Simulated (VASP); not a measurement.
# Zn (an interface model) in VASP: further runs

One crystal, Zn (an interface model), is run at these levels: PBEsol; tasks: relaxation of cell and atoms, single point.

Everything below comes from runs of VASP 6.6.1. Logs are shortened: lines on timing, memory, paths and dates and some standing lists are left out, and cuts for length are marked.

**1. The crystal as given**

The cell holds a interface, 12 atoms: a = 2.624 Å, b = 2.624 Å, c = 28.841 Å, α = 90.00°, β = 90.00°, γ = 120.00°.

The cell was built by a generator and needn't be a form met in nature.

**2. Relaxation of cell and atoms, PBEsol**

The input, INCAR:

```
PREC     = Accurate       # precision mode
ENCUT    = 520            # plane-wave cutoff, eV
EDIFF    = 1E-6           # SCF threshold, eV
ISMEAR   = 1              # smearing method
SIGMA    = 0.1            # smearing width, eV
LREAL    = False          # projectors in reciprocal space
LASPH    = True           # aspherical terms in the spheres
NELM     = 120            # most SCF steps
ALGO     = Normal         # electronic algorithm
ISIF     = 3              # what is computed and relaxed
LWAVE    = False          # write WAVECAR
LCHARG   = False          # write CHGCAR
GGA      = PS             # functional
IBRION   = 2              # ionic algorithm
NSW      = 90             # ionic steps
EDIFFG   = -0.01          # ionic threshold
LATTICE_CONSTRAINTS= .FALSE. .FALSE. .TRUE.
KPAR     = 4
```

The input, KPOINTS:

```
Automatic mesh
0
Gamma
  20 20 3
```

The input, POSCAR:

```
Zn
1.0
    2.6237631000      0.0000000000      0.0000000000
   -1.3118815500      2.2722455400      0.0000000000
    0.0000000000      0.0000000000     28.8413654000
Zn
12
Direct
    0.0000000000      0.0000000000      0.0000000000
    0.3333330000      0.6666670000      0.0833333300
    0.0000000000      0.0000000000      0.1666666700
    0.3333330000      0.6666670000      0.2500000000
    0.6666670000      0.3333330000      0.3333333300
    0.0000000000      0.0000000000      0.4166666700
    0.6666670000      0.3333330000      0.5000000000
    0.0000000000      0.0000000000      0.5833333300
    0.3333330000      0.6666670000      0.6666666700
    0.6666670000      0.3333330000      0.7500000000
    0.3333330000      0.6666670000      0.8333333300
    0.6666670000      0.3333330000      0.9166666700
```

Potentials or basis: VASP PAW PBE potentials, release 64 (Zn).

Started as:

```
> cat potpaw_PBE.64/Zn/POTCAR > POTCAR
> mpirun -np 4 vasp_std > vasp.out
```

OUTCAR:

```text
PREC = Accurate
   ENCUT = 520
   EDIFF = 1E-6
   ISMEAR = 1
   LREAL = False
   LASPH = True
   NELM = 120
   ISIF = 3
   GGA = PS
   IBRION = 2
   NSW = 90
   EDIFFG = -0.01

 ion  position               nearest neighbor table
   1  0.000  0.000  0.000-   2 2.84  12 2.84  12 2.84   2 2.84  12 2.84   2 2.84
   2  0.333  0.667  0.083-   1 2.84   3 2.84   1 2.84   1 2.84   3 2.84   3 2.84
   3  0.000  0.000  0.167-   4 2.84   2 2.84   4 2.84   4 2.84   2 2.84   2 2.84
   4  0.333  0.667  0.250-   3 2.84   5 2.84   5 2.84   3 2.84   3 2.84   5 2.84
   5  0.667  0.333  0.333-   4 2.84   4 2.84   6 2.84   6 2.84   6 2.84   4 2.84
   6  0.000  0.000  0.417-   7 2.84   5 2.84   7 2.84   7 2.84   5 2.84   5 2.84
   7  0.667  0.333  0.500-   6 2.84   8 2.84   6 2.84   8 2.84   6 2.84   8 2.84
   8  0.000  0.000  0.583-   7 2.84   9 2.84   7 2.84   7 2.84   9 2.84   9 2.84
   9  0.333  0.667  0.667-  10 2.84  10 2.84   8 2.84   8 2.84   8 2.84  10 2.84
  10  0.667  0.333  0.750-   9 2.84  11 2.84   9 2.84  11 2.84   9 2.84  11 2.84
  11  0.333  0.667  0.833-  10 2.84  10 2.84  12 2.84  12 2.84  10 2.84  12 2.84
  12  0.667  0.333  0.917-   1 2.84  11 2.84  11 2.84   1 2.84   1 2.84  11 2.84

  LATTYP: Found a hexagonal cell.
 ALAT       =     2.6237631000
 C/A-ratio  =    10.9923664221

  Lattice vectors:

 A1 = (   2.6237631000,   0.0000000000,   0.0000000000)
 A2 = (  -1.3118815500,   2.2722455400,   0.0000000000)
 A3 = (   0.0000000000,   0.0000000000,  28.8413654000)

Analysis of symmetry for initial positions (statically):
=====================================================================
 Subroutine PRICEL returns following result:

  LATTYP: Found a trigonal (rhomboedric) cell.
 ALAT       =     9.7324015612
 COS(alpha) =     0.9636604761

  Lattice vectors:

 A1 = (  -0.0000013119,   1.5148311174,  -9.6137883705)
 A2 = (   1.3118802381,  -0.7574144226,  -9.6137883705)
 A3 = (  -1.3118789262,  -0.7574166948,  -9.6137886589)

   3 primitive cells build up your supercell.

 Routine SETGRP: Setting up the symmetry group for a
 hexagonal supercell.

 Subroutine GETGRP returns: Found 12 space group operations
 (whereof  6 operations were pure point group operations)
 out of a pool of 24 trial point group operations.

The static configuration has the point symmetry C_3v.
 The point group associated with its full space group is D_3d.

Analysis of symmetry for dynamics (positions and initial velocities):
=====================================================================
 Subroutine PRICEL returns following result:

  LATTYP: Found a trigonal (rhomboedric) cell.
 ALAT       =     9.7324015612
 COS(alpha) =     0.9636604761

  Lattice vectors:

 A1 = (  -0.0000013119,   1.5148311174,  -9.6137883705)
 A2 = (   1.3118802381,  -0.7574144226,  -9.6137883705)
 A3 = (  -1.3118789262,  -0.7574166948,  -9.6137886589)

   3 primitive cells build up your supercell.

 Routine SETGRP: Setting up the symmetry group for a
 hexagonal supercell.

 Subroutine GETGRP returns: Found 12 space group operations
 (whereof  6 operations were pure point group operations)
 out of a pool of 24 trial point group operations.

The dynamic configuration has the point symmetry C_3v.
 The point group associated with its full space group is D_3d.

 Subroutine INISYM returns: Found 12 space group operations
 (whereof  6 operations are pure point group operations),
 and found     3 'primitive' translations

----------------------------------------------------------------------------------------

                                     Primitive cell

  volume of cell :      57.3158

  direct lattice vectors                    reciprocal lattice vectors
    -0.000001312  1.514831117 -9.613788371    -0.000000377  0.440093065 -0.034672422
     1.311880238 -0.757414423 -9.613788371     0.381132736 -0.220046199 -0.034672422
    -1.311878926 -0.757416695 -9.613788659    -0.381132348 -0.220046859 -0.034672422

  length of vectors
     9.732401561  9.732401204  9.732401489     0.441456774  0.441457438  0.441457431

  position of ions in fractional coordinates (direct lattice)
     0.000000000  0.000000000  0.000000000
     0.583333330  0.583333330  0.583333330
     0.833333330  0.833333330  0.833333330
     0.416666670  0.416666670  0.416666670

  ion indices of the primitive-cell ions
   primitive index   ion index
                 1           1
                 2           6
                 3           3
                 4           8

----------------------------------------------------------------------------------------

 KPOINTS: Automatic mesh

Automatic generation of k-mesh.
 Grid dimensions read from file:
 generate k-points for:   20   20    3

 Generating k-lattice:

  Cartesian coordinates                     Fractional coordinates (reciprocal lattice)
     0.019056599  0.011002332  0.000000000     0.050000000 -0.000000000  0.000000000
     0.000000000  0.022004664  0.000000000     0.000000000  0.050000000  0.000000000
     0.000000000  0.000000000  0.011557474     0.000000000  0.000000000  0.333333333

  Length of vectors
     0.022004664  0.022004664  0.011557474

  Shift w.r.t. Gamma in fractional coordinates (k-lattice)
     0.000000000  0.000000000  0.000000000

 Subroutine IBZKPT returns following result:
 ===========================================

 Found    121 irreducible k-points:

 Following reciprocal coordinates:
            Coordinates               Weight
  0.000000  0.000000  0.000000      1.000000
  0.050000 -0.000000  0.000000      6.000000
  0.100000  0.000000  0.000000      6.000000
  0.150000  0.000000  0.000000      6.000000
  0.200000  0.000000  0.000000      6.000000
  0.250000 -0.000000  0.000000      6.000000
[... 16 lines left out ...]
  0.200000  0.100000  0.000000     12.000000
  0.250000  0.100000  0.000000     12.000000
 [... further k-points ...]
   k-points           NKPTS =    121   k-points in BZ     NKDIM =    121   number of bands    NBANDS=     86
   number of dos      NEDOS =    301   number of ions     NIONS =     12
   total plane-waves  NPLWV =  86400
   dimension x,y,z NGX =    20 NGY =   20 NGZ =  216
   dimension x,y,z NGXF=    40 NGYF=   40 NGZF=  432
   ions per type =              12
   NGX,Y,Z   is equivalent  to a cutoff of  12.67, 12.67, 12.45 a.u.
   NGXF,Y,Z  is equivalent  to a cutoff of  25.34, 25.34, 24.90 a.u.
 SYSTEM =  unknown system
   PREC   = accura    normal or accurate (medium, high low for compatibility)
   ISTART =      0    job   : 0-new  1-cont  2-samecut
   ICHARG =      2    charge: 1-file 2-atom 10-const
   ISPIN  =      1    spin polarized calculation?
   LNONCOLLINEAR =      F non collinear calculations
   LSORBIT =      F    spin-orbit coupling
   LASPH  =      T    aspherical Exc in radial PAW
   ENCUT  =  520.0 eV  38.22 Ry    6.18 a.u.   4.88  4.88 53.63*2*pi/ulx,y,z
   NELM   =    120;   NELMIN=  2; NELMDL= -5     # of ELM steps
   EDIFF  = 0.1E-05   stopping-criterion for ELM
   LREAL  =      F    real-space projection
   EDIFFG = -.1E-01   stopping-criterion for IOM
   NSW    =     90    number of steps for IOM
   IBRION =      2    ionic relax: 0-MD 1-quasi-New 2-CG
   NFREE  =      1    steps in history (QN), initial steepest desc. (CG)
   ISIF   =      3    stress and relaxation
   ISYM   =      2    0-nonsym 1-usesym 2-fastsym
   POTIM  = 0.5000    time-step for ionic-motion
   TEBEG  =    0.0;   TEEND  =   0.0 temperature during run
   PSTRESS=    0.0 pullay stress
   NELECT =     144.0000    total number of electrons
   NUPDOWN=      -1.0000    fix difference up-down
   EMIN   =  10.00;   EMAX   =-10.00  energy-range for DOS
   EFERMI =   0.00;   METHOD = LEGACY
   ISMEAR =     1;   SIGMA  =   0.10  broadening in eV -4-tet -1-fermi 0-gaus
   EFERMI_NEDOS =   21; number of points for ismear=-14 and -15
   IALGO  =     38    algorithm
   IMIX   =      4    mixing-type and parameters
     AMIX     =   0.40;   BMIX     =  1.00
     AMIX_MAG =   1.60;   BMIX_MAG =  1.00
  volume/ion in A,a.u.               =      14.33        96.70
  Fermi-wavevector in a.u.,A,eV,Ry     =   1.543111  2.916056 32.398067  2.381191
  Thomas-Fermi vector in A             =   2.648820
   LORBIT       =      0    0 simple, 1 ext, 2 COOP (PROOUT), +10 PAW based schemes
   GGA     = PS    functional components
   LHFCALC =     F    Hartree Fock is set to
   AEXX    =    0.0000 exact exchange contribution
   IVDW    =     0    specifies the selected vdW correction
   LEPSILON=     F    determine dielectric tensor
   LRPA    =     F    only Hartree local field effects (RPA)
 conjugate gradient relaxation of ions
 non-spin polarized calculation
 Methfessel and Paxton  Order N= 1 SIGMA  =   0.10
  energy-cutoff  :      520.00
  volume of cell :      171.95
 maximum number of plane-waves:      4705
   NGX =  9   NGY =  9   NGZ =107

--------------------------------------- Ionic step        1  -------------------------------------------

 number of electron     144.0000143 magnetization

 Free energy of the ion-electron system (eV)
  ---------------------------------------------------
  ext. energy  EPLUGINS =         0.00000000
  ---------------------------------------------------
  free energy    TOTEN  =       -18.86691657 eV

  energy without entropy =      -18.86759629  energy(sigma->0) =      -18.86714314

------------------------ aborting loop because EDIFF is reached ----------------------------------------

  FORCE on cell =-STRESS in cart. coord.  units (eV):
  Direction    XX          YY          ZZ          XY          YZ          ZX
  --------------------------------------------------------------------------------------
  -------------------------------------------------------------------------------------
  Total       -0.1971375     -0.1971375     -0.7376018      0.0000000      0.0000000      0.0000000
  in kB       -1.8368938     -1.8368938     -6.8728494      0.0000000      0.0000000      0.0000000
  external PRESSURE =      -3.5155457 kB  Pullay stress =       0.0000000 kB
[... 119 lines left out ...]
  FREE ENERGIE OF THE ION-ELECTRON SYSTEM (eV)
  ---------------------------------------------------
  free  energy   TOTEN  =       -18.8696856579 eV

  energy  without entropy=      -18.8712270622  energy(sigma->0) =      -18.87019946

[... ionic steps 4 to 7 ...]

--------------------------------------- Ionic step        8  -------------------------------------------

 number of electron     144.0000082 magnetization

------------------------ aborting loop because EDIFF is reached ----------------------------------------

  FORCE on cell =-STRESS in cart. coord.  units (eV):
  Direction    XX          YY          ZZ          XY          YZ          ZX
  --------------------------------------------------------------------------------------
  -------------------------------------------------------------------------------------
  Total        0.0562401      0.0562401     -0.0094327     -0.0000000      0.0000000      0.0000000
  in kB        0.5268195      0.5268195     -0.0883590     -0.0000000      0.0000000      0.0000000
  external PRESSURE =       0.3217600 kB  Pullay stress =       0.0000000 kB
[... 77 lines left out ...]
  energy  without entropy=      -18.8719279368  energy(sigma->0) =      -18.87094913

--------------------------------------- Ionic step       10  -------------------------------------------

 number of electron     144.0000060 magnetization

 Free energy of the ion-electron system (eV)
  ---------------------------------------------------
  ext. energy  EPLUGINS =         0.00000000
  ---------------------------------------------------
  free energy    TOTEN  =       -18.87132893 eV

  energy without entropy =      -18.87289542  energy(sigma->0) =      -18.87185109

 E-fermi :   3.3864     XC(G=0): -12.0474

 val. band max:        3.3524557026   @ k =   0.3500   0.2500   0.3333
 cond. band min:       3.3875605681   @ k =  -0.0500   0.5000   0.3333
 fundamental gap:      0.0351048655
 Fermi energy:         3.3863572881

 k-point     1 :       0.0000    0.0000    0.0000
  band No.  band energies     occupation
      1      -7.5295      2.00000
      2      -7.3492      2.00000
      3      -7.3492      2.00000
      4      -6.8242      2.00000
      5      -6.8242      2.00000
      6      -6.1124      2.00000
[... 2077 lines left out ...]
     83      10.0396      0.00000
     84      10.0977      0.00000

 [... further k-points ...]

 [bands above 84 left out]

------------------------ aborting loop because EDIFF is reached ----------------------------------------

  FORCE on cell =-STRESS in cart. coord.  units (eV):
  Direction    XX          YY          ZZ          XY          YZ          ZX
  --------------------------------------------------------------------------------------
  -------------------------------------------------------------------------------------
  Total        0.0698877      0.0698877     -0.0121973      0.0000000      0.0000000      0.0000000
  in kB        0.6544815      0.6544815     -0.1142244      0.0000000      0.0000000      0.0000000
  external PRESSURE =       0.3982462 kB  Pullay stress =       0.0000000 kB
[... 27 lines left out ...]
  FREE ENERGIE OF THE ION-ELECTRON SYSTEM (eV)
  ---------------------------------------------------
  free  energy   TOTEN  =       -18.8713289307 eV

  energy  without entropy=      -18.8728954231  energy(sigma->0) =      -18.87185109

 reached required accuracy - stopping structural energy minimisation
```

Run time: 27 min. Hardware: 4 MPI ranks of Intel Xeon 6975P-C (Granite Rapids), shared host; peak memory 1.1 GiB.

What came out:

* Free energy: -18.8713 eV
* Relaxed volume: 14.26 Å³/atom
* Relaxed cell: a = 2.624 Å, b = 2.624 Å, c = 28.697 Å, α = 90.00°, β = 90.00°, γ = 120.00°
* Space group after relaxing (to 0.05 Å): R-3m (No. 166)
* Energy gained by relaxing: 0.4 meV/atom
* Ionic steps: 10
* Pressure after relaxing: 0.0 GPa
* Largest force after relaxing: 0.005 eV/Å
* Band gap on the k mesh: none (metal or under the smearing width)

Forces on the atoms (eV/Å):
```
Zn   0.000  0.000  0.005
Zn   0.000  0.000 -0.004
Zn   0.000  0.000  0.004
Zn   0.000  0.000 -0.005
Zn   0.000  0.000  0.005
Zn   0.000  0.000 -0.004
Zn   0.000  0.000  0.004
Zn   0.000  0.000 -0.005
Zn   0.000  0.000  0.005
Zn   0.000  0.000 -0.004
Zn   0.000  0.000  0.004
Zn   0.000  0.000 -0.005
```

Stress tensor (GPa, compression positive):
```
 0.07  0.00  0.00
 0.00  0.07  0.00
 0.00  0.00 -0.01
```

Step by step:
```
step  energy change (eV)  largest force (eV/Å)  pressure (GPa)  volume (Å³)
   1              0.0000                0.0348           -0.35       171.95
   2             -0.0022                0.0303           -0.04       171.44
   3             -0.0028                0.0280           -0.15       171.18
   4             -0.0029                0.0228            0.21       170.66
   5             -0.0030                0.0244            0.19       170.82
   6             -0.0030                0.0255            0.16       170.92
   7             -0.0035                0.0202            0.07       170.95
   8             -0.0043                0.0101            0.03       171.04
   9             -0.0035                0.0277           -0.04       171.21
  10             -0.0044                0.0048            0.04       171.09
```

Final structure:
```
Zn
1.0
     2.62376    0.00000    0.00000
    -1.31188    2.27225    0.00000
     0.00000    0.00000   28.69685
Zn
12
Direct
  0.00000 0.00000 0.00040
  0.33333 0.66667 0.08380
  0.00000 0.00000 0.16620
  0.33333 0.66667 0.24960
  0.66667 0.33333 0.33373
  0.00000 0.00000 0.41713
  0.66667 0.33333 0.49954
  0.00000 0.00000 0.58293
  0.33333 0.66667 0.66707
  0.66667 0.33333 0.75046
  0.33333 0.66667 0.83287
  0.66667 0.33333 0.91627
```

Levels at points of the mesh, in eV from the Fermi level:
```
           k point  band 69  band 70  band 71  band 72  band 73  band 74  band 75  band 76
(0.00, 0.00, 0.00)    -6.98    -5.45    -5.45    -3.87    -2.74    -0.76    -0.76     2.04
(0.50, 0.00, 0.00)    -2.23    -1.88    -1.63    -1.63    -0.27    -0.27     0.33     0.97
```

Caveat: the PAW data sets were made with another functional, which shifts forces and pressure a little.

**3. Single point, PBEsol**

This run uses another cell than the first one, of 14.26 Å³/atom, 0.995 times its volume.

The input, INCAR:

```
PREC = Accurate
ENCUT = 520
EDIFF = 1E-6
ISMEAR = 1
SIGMA = 0.1
LREAL = F
LASPH = T
NELM = 100
ALGO = Normal
ISIF = 2
LWAVE = F
LCHARG = F
GGA = PS
KPAR = 4
```

The input, KPOINTS:

```
regular mesh
0
Gamma
  20 20 3
```

The input, POSCAR:

```
Zn                                      
1.0
    2.6237631000      0.0000000000      0.0000000000
   -1.3118815500      2.2722455400      0.0000000000
    0.0000000000      0.0000000000     28.6968506171
  Zn            
    12
Direct
     0.0000000000000000    0.0000000000000000    0.0004004691341177
     0.3333330000000032    0.6666669999999968    0.0837956565978638
     0.0000000000000000    0.0000000000000000    0.1662043434021361
     0.3333330000000032    0.6666669999999968    0.2495995308658824
     0.6666669999999968    0.3333330000000032    0.3337337991341198
     0.0000000000000000    0.0000000000000000    0.4171289965978597
     0.6666669999999968    0.3333330000000032    0.4995376734021382
     0.0000000000000000    0.0000000000000000    0.5829328608658843
     0.3333330000000032    0.6666669999999968    0.6670671391341157
     0.6666669999999968    0.3333330000000032    0.7504623265978617
     0.3333330000000032    0.6666669999999968    0.8328710034021404
     0.6666669999999968    0.3333330000000032    0.9162662008658801
```

Potentials or basis: VASP PAW PBE potentials, release 64 (Zn).

Started as:

```
> cat potpaw_PBE.64/Zn/POTCAR > POTCAR
> mpirun -np 4 vasp_std > vasp.out
```

Wall time 3.9 min (4 MPI ranks of Intel Xeon 6975P-C (Granite Rapids), shared host); peak memory 1.1 GiB.

The run converged. Its results:

```
Free energy            : -18.8713 eV
Pressure               : 0.0 GPa
Largest force          : 0.005 eV/Å
Band gap on the k mesh : none (metal or under the smearing width)
```

Forces on the atoms (eV/Å):
```
Zn   0.000  0.000  0.005
Zn   0.000  0.000 -0.004
Zn   0.000  0.000  0.004
Zn   0.000  0.000 -0.005
Zn   0.000  0.000  0.005
Zn   0.000  0.000 -0.004
Zn   0.000  0.000  0.004
Zn   0.000  0.000 -0.005
Zn   0.000  0.000  0.005
Zn   0.000  0.000 -0.004
Zn   0.000  0.000  0.004
Zn   0.000  0.000 -0.005
```

Stress tensor (GPa, compression positive):
```
-0.01  0.00  0.00
 0.00 -0.01  0.00
 0.00  0.00 -0.09
```

Levels at points of the mesh, in eV from the Fermi level:
```
           k point  band 70  band 71  band 72  band 73  band 74  band 75
(0.00, 0.00, 0.00)    -5.45    -5.45    -3.87    -2.74    -0.76    -0.76
(0.50, 0.00, 0.00)    -1.88    -1.63    -1.63    -0.27    -0.27     0.33
```

Caveat: the PAW data sets were made with another functional, which shifts forces and pressure a little.
